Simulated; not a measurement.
Crystal: CuO.

```
Cu O
1.0
     3.42205    0.00000    0.00000
     0.00000    3.42205    0.00000
     0.00000    0.00000    4.26046
Cu O
2 2
Cartesian
  0.0000 1.7110 0.0000
  1.7110 0.0000 2.1302
  0.0000 0.0000 1.0651
  0.0000 0.0000 3.1953
```

Measurements of this composition are mostly on another form, of space group No. 15.

Base run:

- Program: an electronic-structure code
- Functional: PBE
- Potentials or basis: built-in PAW
- Cutoff: 420 eV (not typed: the program's choice for these potentials)
- k mesh: 8 × 8 × 6
- Occupations: fermi-dirac, width 0.05 eV
- Spin: no spin polarisation
- Hubbard terms: Cu d U = 3 eV

Its results: band gap on the k mesh none (metal or under the smearing width); pressure -1.2 GPa.

Problem. The run is repeated on the same cell with these changes: hubbard terms from Cu d U = 3 eV to Cu d U = 4 eV. What comes out?

Solution. Band gap on the k mesh none (metal or under the smearing width); pressure -0.6 GPa.

Caveats: the run has no spin polarisation; U without spin polarisation on a metal has little footing.

Of two timed runs behind this (PBE+U band structure; inputs of 4 atoms), the shorter needed 9.2 s of wall time and the longer 11 s, on 2 threads of Intel Xeon Platinum 8259CL (Skylake/Cascade Lake). The hosts were shared, and the program was a development build.
